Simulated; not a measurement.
## Run on YbGaN2

System: YbGaN₂, 4 atoms in the cell.

Input (lattice in Å, positions in fractions of it; a bare `kind: paw` takes the build's default datasets)
```yaml
crystal:
  lattice:
    - [1.759635, -0.958581, 5.135601]
    - [0.095498, 1.861905, 5.094756]
    - [-1.592106, -0.972129, 5.079383]
  atoms:
    - { symbol: Yb, position: [0.787299, 0.630739, 0.070156], spin: 1.0 }
    - { symbol: Ga, position: [1.239455, 1.173299, 0.588701] }
    - { symbol: "N", position: [0.989663, 0.870968, 0.313863] }
    - { symbol: "N", position: [0.539358, 0.401423, -0.147895] }
kpoints:
  mp_grid: { grid: [3, 3, 3] }
hamiltonian:
  xc: pbe
  pseudopotentials: { kind: paw }
  hubbard: { sites: [{ species: Yb, l: f, u_eff: 6.0 }] }
scf:
  occupations: { method: fermi_dirac, width: 0.15 }
output:
  forces: true
  stress: true
  eigenvalues: true
magnetization:
  spin_polarized: true
```

Theory: PBE+U, plane waves, PAW datasets (generated soft set 1).

What the run gave

- Plane-wave cutoff used: 420 eV
- Pressure: -0.33 GPa
- Largest force: 3.100 eV/Å on N3
- Smearing term TS: 37.4 meV/atom
- Net moment: 0.78 μB
- Valence electrons: 47
- Irreducible k-points: 14
- CPU time: of the order of 2.1 core-minutes on a shared host

| atom | Fx (eV/Å) | Fy (eV/Å) | Fz (eV/Å) | moment (μB) |
| --- | --- | --- | --- | --- |
| Yb1 | -0.170 | 0.053 | 0.714 | 0.66 |
| Ga2 | 0.268 | -0.555 | -1.174 | 0.00 |
| N3 | -0.040 | 0.300 | 3.086 | 0.04 |
| N4 | -0.058 | 0.202 | -2.626 | 0.05 |
Site moments are counted near each atom and needn't add up to the net moment.

Stress tensor in GPa, compression positive:
```
-2.75 -1.81 -2.83
-1.81  1.63  0.68
-2.83  0.68  0.14
```

The stress includes the program's correction for the finite plane-wave basis.

The k-mesh is coarse, so these values belong to this mesh and can lie far from the converged ones. The cell is a model and need not be the structure known for this compound. With an open f shell the self-consistent state may not be the lowest one.
